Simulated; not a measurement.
Geometry optimisation: input, command and trajectory.

```yaml
crystal:
  lattice:
    - [-7.2910926263, 4.8212119461, 2.2496520766]
    - [7.1528685141, 4.6619204445, -2.3457414101]
    - [-2.2620730293, -4.6349431671, -6.6166202494]
  atoms:
    - { symbol: Mg, position: [0.7117159424, 0.9026329059, 0.5859404639] }
    - { symbol: Mg, position: [0.2883665384, 0.0773212943, 0.401879117] }
    - { symbol: Mg, position: [0.0205831582, 0.026527033, 0.0085689645] }
    - { symbol: Mg, position: [0.8381090454, 0.618810657, 0.4106945084] }
    - { symbol: Mg, position: [0.8787992629, 0.9328191501, 0.3003435808] }
    - { symbol: Ca, position: [0.5511770342, 0.8626505079, 0.9181388243] }
    - { symbol: Ca, position: [0.1904512404, 0.3820766179, 0.5951679405] }
    - { symbol: Ca, position: [0.6781995735, 0.559695481, 0.6987956286] }
    - { symbol: Ca, position: [0.7311227839, 0.215234046, 0.4660914606] }
    - { symbol: Ca, position: [0.5049017135, 0.4949391056, 0.0280082946] }
    - { symbol: Sc, position: [0.04445363, 0.3714317814, 0.9060494236] }
    - { symbol: Sc, position: [0.5810787348, 0.1803856672, 0.7926040202] }
    - { symbol: Sc, position: [0.3342323455, 0.4877495903, 0.3077153082] }
    - { symbol: Sc, position: [0.4136294913, 0.1241135966, 0.0907192908] }
    - { symbol: Sc, position: [0.9085259114, 0.3380454278, 0.192285763] }
    - { symbol: Ti, position: [0.1206633688, 0.724337137, 0.824410822] }
    - { symbol: Ti, position: [0.1642007401, 0.0129892217, 0.7053866871] }
    - { symbol: Ti, position: [0.2238624065, 0.7537819863, 0.4783389246] }
    - { symbol: Ti, position: [0.3363354761, 0.7789403559, 0.1838796339] }
    - { symbol: Ti, position: [0.9805316696, 0.6549788423, 0.1022235779] }
  symmetry: { detect: false }
basis:
  ecutwfc: 420
kpoints:
  mp_grid: { grid: [3, 3, 3] }
hamiltonian:
  xc: pbe
scf:
  occupations: { method: gaussian, width: 0.1 }
  lower_state_search: "off"
output:
  forces: true
  stress: true
  eigenvalues: true
relax:
  adjacent_minimum: "off"
  f_tol: 0.04
  max_steps: 25
  cell: { stress_tol: 0.3 }
```

```bash
dft run input.yaml --threads 4 --pin off --max-ram 9216MiB --backend cpu --events-out ev --progress --plain --runs-dir out
```

Computed with DFT PBE, scalar-relativistic, plane waves, PAW.

Of 3 frames 3 are shown, positions in Å and forces in eV/Å; the SCF threshold varies from step to step. Steps run on the plane waves of an earlier cell, with a Pulay correction in the pressure. The basis is chosen afresh for the last frame, the zero of the energies, and can be on the way; energy and pressure step there, also at an unchanged geometry.

```xyz
20
Lattice="-7.2911 4.8212 2.2497 7.1529 4.6619 -2.3457 -2.2621 -4.6349 -6.6166" Properties=species:S:1:pos:R:3:forces:R:3 pbc="T T T" step=1 free_energy_over_end_meV_per_atom=0.28 pressure_GPa=0.02
Mg   -0.0582    4.9235   -4.3932   -0.0230   -0.0100    0.0060
Mg   -2.4585   -0.1119   -2.1917   -0.0030    0.0010    0.0250
Mg    0.0203    0.1832   -0.0726   -0.0230    0.0110    0.0140
Mg   -2.6135    5.0220   -2.2835    0.0090   -0.0110    0.0200
Mg   -0.4145    7.1935   -2.1984    0.0070    0.0000   -0.0090
Ca    0.0748    2.4234   -6.8586   -0.0100   -0.0070    0.0170
Ca   -0.0020   -0.0592   -4.4058   -0.0060    0.0250    0.0200
Ca   -2.5221    2.6401   -4.4109    0.0070    0.0110   -0.0070
Ca   -4.8455    2.3680   -1.9441    0.0050    0.0000    0.0150
Ca   -0.2044    4.6118   -0.2105   -0.0200   -0.0030    0.0300
Sc    0.2831   -2.2536   -6.7663    0.0010   -0.0480    0.0090
Sc   -4.7394   -0.0312   -4.3603    0.0300    0.0000   -0.0190
Sc    0.3558    2.4590   -2.4283   -0.0180    0.0060   -0.0160
Sc   -2.3333    2.1523    0.0391    0.0390   -0.0010   -0.0260
Sc   -4.6411    5.0649   -0.0214    0.0090    0.0120   -0.0040
Ti    2.4364    0.1374   -6.8825    0.0300   -0.0020   -0.0280
Ti   -2.6999   -2.4172   -4.3284    0.0150   -0.0070   -0.0060
Ti    2.6775    2.3763   -4.4296    0.0360    0.0110   -0.0200
Ti    2.7035    4.4006   -2.2872   -0.0690    0.0170    0.0540
Ti   -2.6954    7.3070   -0.0069   -0.0190   -0.0030   -0.0750
20
Lattice="-7.2726 4.8353 2.2525 7.1356 4.6714 -2.3370 -2.2603 -4.6549 -6.6240" Properties=species:S:1:pos:R:3:forces:R:3 pbc="T T T" step=2 free_energy_over_end_meV_per_atom=0.00 pressure_GPa=-0.01
Mg   -0.0647    4.9255   -4.3864    0.0000    0.0020   -0.0020
Mg   -2.4568   -0.1119   -2.1854    0.0010    0.0090    0.0080
Mg    0.0167    0.1825   -0.0727   -0.0010   -0.0030    0.0020
Mg   -2.6046    5.0273   -2.2748    0.0010   -0.0110   -0.0090
Mg   -0.4107    7.2081   -2.1918   -0.0030   -0.0090   -0.0030
Ca    0.0736    2.4215   -6.8510    0.0190    0.0120   -0.0010
Ca   -0.0029   -0.0561   -4.4008    0.0000   -0.0090   -0.0120
Ca   -2.5207    2.6446   -4.4134   -0.0130    0.0060   -0.0010
Ca   -4.8339    2.3699   -1.9372   -0.0030   -0.0040    0.0090
Ca   -0.2077    4.6236   -0.1942    0.0240   -0.0070   -0.0140
Sc    0.2784   -2.2829   -6.7640   -0.0110    0.0180    0.0160
Sc   -4.7191   -0.0371   -4.3697   -0.0060   -0.0060    0.0050
Sc    0.3455    2.4645   -2.4275    0.0070    0.0110    0.0200
Sc   -2.3159    2.1565    0.0332   -0.0130    0.0010   -0.0010
Sc   -4.6282    5.0811   -0.0192    0.0000   -0.0020   -0.0080
Ti    2.4349    0.1270   -6.8923   -0.0050   -0.0080   -0.0090
Ti   -2.6850   -2.4322   -4.3359    0.0060    0.0000   -0.0040
Ti    2.6767    2.3824   -4.4331   -0.0240    0.0000    0.0060
Ti    2.6748    4.4113   -2.2638    0.0120   -0.0030   -0.0210
Ti   -2.6990    7.3290   -0.0170    0.0090    0.0040    0.0180
20
Lattice="-7.2726 4.8353 2.2525 7.1356 4.6714 -2.3370 -2.2603 -4.6549 -6.6240" Properties=species:S:1:pos:R:3:forces:R:3 pbc="T T T" step=3 free_energy_over_end_meV_per_atom=0.00 pressure_GPa=-0.01
Mg   -0.0647    4.9255   -4.3864    0.0000    0.0020   -0.0020
Mg   -2.4568   -0.1119   -2.1854    0.0010    0.0090    0.0080
Mg    0.0167    0.1825   -0.0727   -0.0010   -0.0030    0.0020
Mg   -2.6046    5.0273   -2.2748    0.0010   -0.0110   -0.0090
Mg   -0.4107    7.2081   -2.1918   -0.0030   -0.0090   -0.0030
Ca    0.0736    2.4215   -6.8510    0.0190    0.0120   -0.0010
Ca   -0.0029   -0.0561   -4.4008    0.0000   -0.0090   -0.0120
Ca   -2.5207    2.6446   -4.4134   -0.0120    0.0060   -0.0010
Ca   -4.8339    2.3699   -1.9372   -0.0030   -0.0040    0.0090
Ca   -0.2077    4.6236   -0.1942    0.0240   -0.0070   -0.0140
Sc    0.2784   -2.2829   -6.7640   -0.0110    0.0180    0.0160
Sc   -4.7191   -0.0371   -4.3697   -0.0060   -0.0060    0.0050
Sc    0.3455    2.4645   -2.4275    0.0070    0.0110    0.0200
Sc   -2.3159    2.1565    0.0332   -0.0130    0.0010   -0.0010
Sc   -4.6282    5.0811   -0.0192    0.0000   -0.0020   -0.0080
Ti    2.4349    0.1270   -6.8923   -0.0050   -0.0080   -0.0090
Ti   -2.6850   -2.4322   -4.3359    0.0060    0.0000   -0.0040
Ti    2.6767    2.3824   -4.4331   -0.0240    0.0000    0.0060
Ti    2.6748    4.4113   -2.2638    0.0120   -0.0030   -0.0210
Ti   -2.6990    7.3290   -0.0170    0.0090    0.0040    0.0180
```

The run took 62 s on 4 threads of Intel(R) Xeon(R) Platinum 8488C (Sapphire Rapids), on a shared host, peak memory 2 GiB.

The k mesh is coarse.